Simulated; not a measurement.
# Pressure against volume in ZnCdSe2

It was reached by relaxing an invented guess, and it needn't be the stable form of this composition.

The calculation used DFT PBE, scalar-relativistic, plane waves, PAW. The final run on the 8-atom cell used 420 eV, a Γ-centred 6×6×6 mesh, 0.02 eV smearing and no spin polarisation.

```
CELL_PARAMETERS angstrom
-2.99021 2.99021 5.91016
2.99021 -2.99021 5.91016
2.99021 2.99021 -5.91016
ATOMIC_POSITIONS crystal
Zn 0.00000 0.00000 0.00000
Zn 0.75000 0.25000 0.50000
Cd 0.25000 0.75000 0.50000
Cd 0.50000 0.50000 0.00000
Se 0.65178 0.62500 0.52678
Se 0.87500 0.34822 0.97322
Se 0.09822 0.12500 0.47322
Se 0.37500 0.90178 0.02678
```

The cell was set to several volumes, with shape and atoms relaxed at each where symmetry leaves them free. Pressure is positive in compression, and energies count from the lowest row.

| row | V (Å³/atom) | P (GPa) | ΔE (meV/atom) | gap on mesh (eV) |
| --- | --- | --- | --- | --- |
| 1 | 23.252 | 8.69 | 76.7 | 1.11 |
| 2 | 24.044 | ? | ? | ? |
| 3 | 24.837 | 3.64 | 17.2 | 0.93 |
| 4 | 25.630 | 1.69 | 4.1 | 0.84 |
| 5 | 26.422 | 0.04 | 0.0 | 0.75 |
| 6 | 27.215 | -1.36 | 3.4 | 0.67 |
| 7 | 28.008 | -2.53 | 13.1 | 0.59 |
| 8 | 29.065 | -3.82 | 34.2 | 0.49 |

Problem. Find B = −V·ΔP/ΔV from rows 4 and 6 and from rows 1 and 3, and from the two its slope B′ and its value B0 at zero pressure.

Solution. Rows 4 and 6 give −(25.630 + 27.215)/2 × (-1.36 − (1.69))/(27.215 − 25.630) = 50.8 GPa at a mean pressure of 0.16 GPa. Rows 1 and 3 give −(23.252 + 24.837)/2 × (3.64 − (8.69))/(24.837 − 23.252) = 76.6 GPa at a mean pressure of 6.17 GPa. So B′ = (76.6 − 50.8)/(6.17 − (0.16)) = 4.29 and B0 = 50.8 − 4.29 × (0.16) = 50.1 GPa. A third-order Birch–Murnaghan fit to all the energies gives B0 = 50.2 GPa and B′ = 4.6.

Problem. Estimate the pressure and energy of row 2.

Solution. From row 5, V0 = 26.422 × (1 + (0.04)/50.1) = 26.443 Å³/atom. Murnaghan's form P = (B0/B′)·[(V0/V)^B′ − 1] gives (50.1/4.29) × [(26.443/24.044)^4.29 − 1] = 5.88 GPa; the computed pressure is 5.95 GPa, so the estimate is off by -0.07 GPa. The work of compression from row 3, with the mean of the two pressures, gives ΔE = 17.2 + (5.88 + 3.64)/2 × (24.837 − 24.044)/160.2 × 1000 = 40.8 meV/atom (1 eV/Å³ = 160.2 GPa); the computed value is 40.7 meV/atom.

Problem. Fit the gap against pressure through the other rows and estimate it at the computed pressure of row 2.

Solution. Over the 7 rows the mean pressure is 0.9071 GPa and the mean gap is 0.769 eV. The sums of products of deviations are S_xx = 108.7 and S_xy = 5.325, so the slope is 5.325/108.7 = 0.04899 (r = 0.99, rms misfit 0.03 eV). At 5.95 GPa the line gives 0.769 + (0.04899) × (5.95 − 0.9071) = 1.02 eV. The computed value is 1.02 eV, so the line is off by 0.00 eV, no more than the largest miss among the fitted rows (0.05 eV).

Kohn–Sham gaps at this level usually fall short of measured ones. All volumes keep the k mesh of the relaxed cell. A later test with randomly moved atoms came back to the same energy, though modes that don't fit the test's cell weren't probed.

Wall times with 8 atoms in the input, where recorded: PBE cell relaxation (2 runs), 39 s to 2.2 min each; PBE fixed-volume relaxation (7 runs), 95 s to 2.6 min each. They ran on one thread of Arm Neoverse V2. Launch command: `dft run input.yaml --threads 1 --pin off --max-ram 2560MiB --backend cpu --events-out ev --progress --plain --runs-dir out`. Each time covers all that its run computed. The hosts were shared, and the program was a development build.
